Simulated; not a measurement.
Input

```yaml
crystal:
  lattice:
    - [2.8035413945, 0.0, 0.0]
    - [-1.4017706973, 2.4279380682, 0.0]
    - [0.0, 0.0, 5.0310983963]
  atoms:
    - { symbol: W, position: [0.3333333333, 0.6666666667, 0.25] }
    - { symbol: W, position: [0.6666666667, 0.3333333333, 0.75] }
hamiltonian:
  xc: blyp
  pseudopotentials:
    kind: paw
    paw:
      W: "pseudopotentials/W.paw"
basis:
  ecutwfc: 420
  fft_grid_basis: typed
kpoints:
  mp_grid: { grid: [21, 21, 10], shift: [0, 0, 0] }
magnetization:
  spin_polarized: false
scf:
  occupations: { method: fermi_dirac, width: 0.1 }
```

and its output:

```
Engine: dft, aarch64-unknown-linux-gnu
Pseudopotentials: kind: paw
Pseudopotential: W, paw, valence charge 14, recommended cutoff 420 eV (normal) 
Functional definition: BLYP
  parameter beta = 0.0042
  parameter a = 0.04918
  parameter b = 0.132
  parameter c = 0.2533
  parameter d = 0.349
  exchange = b88_x(beta = beta)
  correlation = lyp_c(a = a, b = b, c = c, d = d)
Crystal: 2 atoms, lattice volume = 34.246 Å³
Basis set: ecut = 420 eV, 677 PW (Γ), exchange–correlation on 40×40×72 points (8 copies of the dense FFT grid, shifted against one another)
Bands: 18, of which v1, the nominal top of the filled ones, is band 14 counted from 1 (13 counted from 0)
Symmetry: 24 space group operations
Space group: P63/mmc (ITA 194), of the structure as read, at distance tolerance 3.2e-5 Å
k-points: 288 of 4410
Non-local potential: W, projectors of the file, l = 0: 3, l = 1: 2, l = 2: 2, l = 3: 1
PAW form: soft (Blöchl's): semilocal exchange-correlation on the pseudo side does not see the compensation charge
PAW frozen core: W, regenerated for the run's functional, and the local potential with it (the file was generated under x = pbe(κ = 0.804, μ = 0.2195149727645171), c = pbe(β = 0.06672455060314922))
PAW one-centre angular grid: W, 590 points (default); XC on 64 Gauss nodes
Initial density: superposition of atomic densities (neutral atoms: chi_scale 0, normalization atom), corrected by the library's trained network
Initial wavefunctions: pseudopotential atomic-orbital guess
Functional: x = b88, c = lyp
SCF iter   1: F=—  HF=-20816.986739 eV  |F-HF|=—  |Δ(HF+E_count)|=         —  Δρ=1.38e-2  dr2=7.09e-2  ethr=1.77e-3  ⟨swp⟩=5.0  Hψ=21714  notcnv=0
SCF iter   2: F=—  HF=-20816.973602 eV  |F-HF|=—  |Δ(HF+E_count)|=   1.31e-2  Δρ=8.65e-3  dr2=2.80e-2  ethr=2.53e-4  ⟨swp⟩=1.0  Hψ=7488  notcnv=0
SCF iter   3: F=—  HF=-20816.966574 eV  |F-HF|=—  |Δ(HF+E_count)|=   7.03e-3  Δρ=1.23e-3  dr2=3.92e-4  ethr=1.00e-4  ⟨swp⟩=2.1  Hψ=8036  notcnv=0
SCF iter   4: F=—  HF=-20816.966645 eV  |F-HF|=—  |Δ(HF+E_count)|=   7.10e-5  Δρ=2.94e-4  dr2=2.65e-5  ethr=1.40e-6  ⟨swp⟩=2.8  Hψ=9511  notcnv=0
SCF iter   5: F=—  HF=-20816.966652 eV  |F-HF|=—  |Δ(HF+E_count)|=   7.71e-6  Δρ=6.80e-5  dr2=1.11e-6  ethr=9.47e-8  ⟨swp⟩=2.1  Hψ=7277  notcnv=0
SCF iter   6: F=-20816.966653 eV  HF=-20816.966653 eV  |F-HF|=2.11e-8  |Δ(HF+E_count)|=   6.62e-7  Δρ=8.92e-6  dr2=1.35e-8  ethr=3.57e-10  ⟨swp⟩=3.0  Hψ=12111  notcnv=0
SCF 1 converged in 6 iterations: F = -20816.966653 eV  dr2 = 1.35e-8
SCF converged after 6 iterations
Free energy (F): -20816.966653 eV
Harris-Foulkes:  -20816.966653 eV  (|F-HF|=2.11e-8)
Internal energy: -20816.895398 eV  (E = F + TS)
E sigma→0 (E₀):  -20816.931025 eV
Entropy (-TS):   -0.071255 eV (-35.628 meV/atom)
Fermi energy:    20.888624 eV
--- Per-component energies (eV) ---
  E_band       = -197.771451
  E_kinetic    = 896.943116
  E_local      = -1322.384272  (includes V_loc(G=0)·N_el)
  E_nonlocal   = 1.861705
  E_hartree    = 470.044010
  E_xc         = -524.300400
  E_vxc        = -465.309419  (∫ρ·V_xc dr)
  E_paw        = -17181.152340  (= ΣΔE_a)
  E_vpaw       = -248.972499  (= ΣTr[D̂ρ^β])
  E_aug_tail   = -0.000113  (compensation charges beyond the density's cutoff)
  E_ewald      = -3158.287117
  E_core_change = 0.380013  (= ΣΔE_core)
  E_smearing   = -0.071255  (= −TS)
  E_closure    = 0.000000  (closes the sum)
  Σ components = -20816.966653   (vs F -20816.966653, Δ=0.00e0)
```

The run behind this (2 atoms in its input) took 3.4 s (wall time) on 2 threads (processor not recorded). The program was a development build.
